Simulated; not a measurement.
Input

```yaml
crystal:
  lattice:
    - [-2.0359258811, 1.7057749186, 1.3403427947]
    - [1.7057749186, -2.0359258811, 1.3403427947]
    - [3.4022490932, 3.4022490932, -1.9450148871]
  atoms:
    - { symbol: Zn, position: [0.9463240153, 0.0536759847, 1.0] }
    - { symbol: Zn, position: [0.8036759847, 0.1963240153, 0.5] }
hamiltonian:
  xc: rpbe
  pseudopotentials:
    kind: paw
    paw:
      Zn: "pseudopotentials/Zn.paw"
basis:
  ecutwfc: 420
  fft_grid_basis: typed
kpoints:
  mp_grid: { grid: [24, 24, 12], shift: [0, 0, 0] }
magnetization:
  spin_polarized: false
scf:
  occupations: { method: fermi_dirac, width: 0.1 }
```

Output

```
Engine: dft, aarch64-unknown-linux-gnu
Pseudopotentials: kind: paw
Pseudopotential: Zn, paw, valence charge 12, recommended cutoff 420 eV (normal) 
Functional definition: RPBE
  parameter kappa = 0.804
  parameter beta = 0.06672455060314922
  exchange = rpbe_x(kappa = kappa, mu = beta*pi^2/3)
  correlation = pbe_c(beta = beta)
Crystal: 2 atoms, lattice volume = 31.723 Å³
Basis set: ecut = 420 eV, 619 PW (Γ)
Bands: 16, of which v1, the nominal top of the filled ones, is band 12 counted from 1 (11 counted from 0)
Symmetry: 4 space group operations
Space group: C2/c (ITA 15), of the structure as read, at distance tolerance 3.2e-5 Å
k-points: 1814 of 6912
Non-local potential: Zn, projectors of the file, l = 0: 2, l = 1: 2, l = 2: 3, l = 3: 1
PAW form: soft (Blöchl's): semilocal exchange-correlation on the pseudo side does not see the compensation charge
PAW frozen core: Zn, regenerated for the run's functional, and the local potential with it (the file was generated under x = pbe(κ = 0.804, μ = 0.2195149727645171), c = pbe(β = 0.06672455060314922))
PAW one-centre angular grid: Zn, 590 points (default); XC on 64 Gauss nodes
Initial density: superposition of atomic densities (neutral atoms: chi_scale 0, normalization atom), corrected by the library's trained network
Initial wavefunctions: pseudopotential atomic-orbital guess
Functional: x = rpbe, c = pbe(β = 0.06672455060314922)
SCF iter   1: F=—  HF=-6648.854738 eV  |F-HF|=—  |Δ(HF+E_count)|=         —  Δρ=6.25e-3  dr2=5.89e-3  ethr=1.77e-3  ⟨swp⟩=5.3  Hψ=142545  notcnv=0
SCF iter   2: F=—  HF=-6648.853118 eV  |F-HF|=—  |Δ(HF+E_count)|=   1.62e-3  Δρ=1.76e-3  dr2=6.41e-4  ethr=2.45e-5  ⟨swp⟩=2.0  Hψ=65504  notcnv=0
SCF iter   3: F=—  HF=-6648.852545 eV  |F-HF|=—  |Δ(HF+E_count)|=   5.73e-4  Δρ=6.77e-4  dr2=7.51e-5  ethr=2.67e-6  ⟨swp⟩=2.0  Hψ=50364  notcnv=0
SCF iter   4: F=—  HF=-6648.852591 eV  |F-HF|=—  |Δ(HF+E_count)|=   4.62e-5  Δρ=2.28e-4  dr2=6.87e-6  ethr=3.13e-7  ⟨swp⟩=2.0  Hψ=50860  notcnv=0
SCF iter   5: F=—  HF=-6648.852591 eV  |F-HF|=—  |Δ(HF+E_count)|=   3.27e-7  Δρ=4.69e-5  dr2=3.54e-7  ethr=2.86e-8  ⟨swp⟩=2.0  Hψ=50847  notcnv=0
SCF iter   6: F=-6648.852591 eV  HF=-6648.852591 eV  |F-HF|=7.21e-9  |Δ(HF+E_count)|=   1.03e-7  Δρ=5.59e-6  dr2=6.20e-9  ethr=4.17e-10  ⟨swp⟩=3.0  Hψ=78210  notcnv=0
SCF 1 converged in 6 iterations: F = -6648.852591 eV  dr2 = 6.20e-9
SCF converged after 6 iterations
Free energy (F): -6648.852591 eV
Harris-Foulkes:  -6648.852591 eV  (|F-HF|=7.21e-9)
Internal energy: -6648.835692 eV  (E = F + TS)
E sigma→0 (E₀):  -6648.844142 eV
Entropy (-TS):   -0.016900 eV (-8.450 meV/atom)
Fermi energy:    10.630310 eV
--- Per-component energies (eV) ---
  E_band       = 88.797326
  E_kinetic    = 260.660197
  E_local      = -3128.777069  (includes V_loc(G=0)·N_el)
  E_nonlocal   = 1221.727635
  E_hartree    = 1311.288097
  E_xc         = -275.369577
  E_vxc        = -103.224185  (∫ρ·V_xc dr)
  E_paw        = -3660.935011  (= ΣΔE_a)
  E_vpaw       = -784.169187  (= ΣTr[D̂ρ^β])
  E_aug_tail   = -0.000732  (compensation charges beyond the density's cutoff)
  E_ewald      = -2377.281243
  E_core_change = -0.147990  (= ΣΔE_core)
  E_smearing   = -0.016900  (= −TS)
  E_closure    = 0.000000  (closes the sum)
  Σ components = -6648.852591   (vs F -6648.852591, Δ=0.00e0)
```

Command:

```sh
dft run input.yaml --threads 2 --pin off --max-ram 5120MiB --backend cpu --events-out ev --progress --plain --runs-dir out
```

On 2 threads of Arm Neoverse V1 (shared host) this took about 22 s of wall time and 43 s of CPU time.
